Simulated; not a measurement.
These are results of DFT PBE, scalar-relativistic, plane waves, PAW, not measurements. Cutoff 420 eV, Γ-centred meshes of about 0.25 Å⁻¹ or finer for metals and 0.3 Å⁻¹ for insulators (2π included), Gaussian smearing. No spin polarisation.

A search over trial structures of Hf2ZrGe3 gave this relaxed cell.

```cif
data_structure
_symmetry_space_group_name_H-M 'Cmcm'
_symmetry_Int_Tables_number 63
_cell_length_a 11.3655
_cell_length_b 10.1260
_cell_length_c 3.8878
_cell_angle_alpha 90.000
_cell_angle_beta 90.000
_cell_angle_gamma 90.000
_cell_volume 447.43
loop_
_atom_site_label
_atom_site_type_symbol
_atom_site_symmetry_multiplicity
_atom_site_Wyckoff_symbol
_atom_site_fract_x
_atom_site_fract_y
_atom_site_fract_z
_atom_site_occupancy
Zr1 Zr 4 c 0.50000 0.35762 0.25000 1
Hf1 Hf 8 g 0.66654 0.14197 0.75000 1
Ge1 Ge 8 g 0.83219 0.08964 0.25000 1
Ge2 Ge 4 c 0.50000 0.91047 0.75000 1
```

Problem. Is this structure dynamically stable?

Solution. As far as tested, yes. The phonons on a 1×1×2 q mesh of the computed 12-atom cell show no imaginary mode. (Phonon run: 4×4×8 k mesh, Gaussian smearing of 0.10 eV.) After random moves of the atoms it relaxes back. The optical modes at Γ run from 79 to 240 cm⁻¹, and the highest mode on the mesh lies at 244 cm⁻¹. Zr is surrounded by 5 Ge at 2.71–2.78 Å, 2 Ge at 3.03 Å, 2 Zr at 3.48 Å, 4 Hf at 3.48 Å and 2 Hf at 3.79 Å; around Hf lie 5 Ge at 2.72–2.76 Å, 2 Ge at 3.01 Å, 4 Hf at 3.47–3.49 Å, 2 Zr at 3.48 Å, 3 Hf at 3.79–3.89 Å and 1 Zr at 3.79 Å; Ge on a site of symmetry m is surrounded by 2 Ge at 2.66 Å, 3 Hf at 2.72–2.76 Å, 2 Zr at 2.78 Å, 1 Hf at 3.01 Å and 1 Zr at 3.03 Å; Ge on a site of symmetry m2m has 2 Ge at 2.66 Å, 1 Zr at 2.71 Å, 4 Hf at 2.76 Å and 2 Hf at 3.01 Å.

These runs have no spin–orbit coupling, which can matter for Hf. Phonons of metals hang on the k mesh and the smearing.

Wall time of the runs, where recorded: PBE cell relaxation (12 atoms), 4 min on one thread; PBE phonon run, 19 min on 3 threads. They ran on Intel Xeon 6975P-C (Granite Rapids). Launch command of the longer: `dft run input.yaml --threads 3 --pin off --max-ram 7680MiB --backend cpu --events-out ev --progress --plain --runs-dir out`. The times give a sense of scale, and aren't a controlled comparison. The hosts were shared, and the program was a development build.
